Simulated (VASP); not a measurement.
# BN: energy and pressure at two fixed cells

BN, R3m (no. 160), 2 atoms in the cell. LDA (PW92); PAW potentials N, B (LDA set).

The cell is changed on purpose: last atom moved by 0.05 Å along a1+a2+a3.

Second cell: the original cell, with no atom moved and no strain, at 1.03 times its volume.

## Input

INCAR:
```
SYSTEM = BN
ADDGRID  = .True.       
ALGO     = Normal         ! electronic algorithm
EDIFF    = 1E-8           ! SCF threshold, eV
ENCUT    = 800            ! plane-wave cutoff, eV
GGA      = PW92           ! functional
GGA_COMPAT= .False.      
ISIF     = 2              ! what is computed and relaxed
ISMEAR   = 0              ! smearing method
KPAR     = 2            
LASPH    = .True.         ! aspherical terms in the spheres
LCHARG   = .False.        ! write CHGCAR
LREAL    = .False.        ! projectors in reciprocal space
LWAVE    = .False.        ! write WAVECAR
NBANDS   = 11             ! bands
NELM     = 150            ! most SCF steps
PREC     = Accurate       ! precision mode
SIGMA    = 0.02           ! smearing width, eV
```

KPOINTS:
```
Automatic mesh
0
Gamma
  14 14 14
  0 0 0
```

POSCAR.step1:
```
BN
1.0
    0.0000000000      1.8309526724      1.8309526724
    1.8309526724      0.0000000000      1.8309526724
    1.8309526724      1.8309526724      0.0000000000
N B
1 1
Direct
    0.2500000000      0.2500000000      0.2500000000
    0.0000000000      0.0000000000      0.0000000000
```

POSCAR.step2:
```
BN
1.0
    0.0000000000      1.8130010000      1.8130010000
    1.8130010000      0.0000000000      1.8130010000
    1.8130010000      1.8130010000      0.0000000000
N B
1 1
Direct
    0.2500000000      0.2500000000      0.2500000000
    0.0079612500      0.0079612500      0.0079612500
```

Commands (each step's output is kept before the next begins):
```
cat potpaw_LDA.64/N/POTCAR potpaw_LDA.64/B/POTCAR > POTCAR
cp POSCAR.step1 POSCAR
mpirun -np 2 vasp_std > vasp.out
rm WAVECAR CHG
cp POSCAR.step2 POSCAR
mpirun -np 2 vasp_std > vasp.out
```

## Result

- Energy of the cell in POSCAR.step1 less that of the cell in POSCAR.step2 (eV/atom): 0.0053
- Pressure on the cell in POSCAR.step2 (GPa): -13.3
- Gap of the cell in POSCAR.step2 on the mesh (eV): 4.06

POSCAR.step1 is the original cell, with no atom moved and no strain, at 1.03 times its volume, so the energy difference holds the displacement or strain as well as the volume; POSCAR.step2 is the given cell with its last atom moved by 0.05 A along a1+a2+a3, and the other values belong to it.

Limits: One atom is displaced by 0.05 Å on purpose; pressure, forces and gap belong to that cell (POSCAR.step2), and the energy difference is that of POSCAR.step1 less this one, displacement or strain included; the gap is that of the mesh's own k points, so odd and even meshes can disagree.

VASP 6.6.1 took 23 s on 2 cores (AMD EPYC 9R45 (Zen 5)), a shared host.
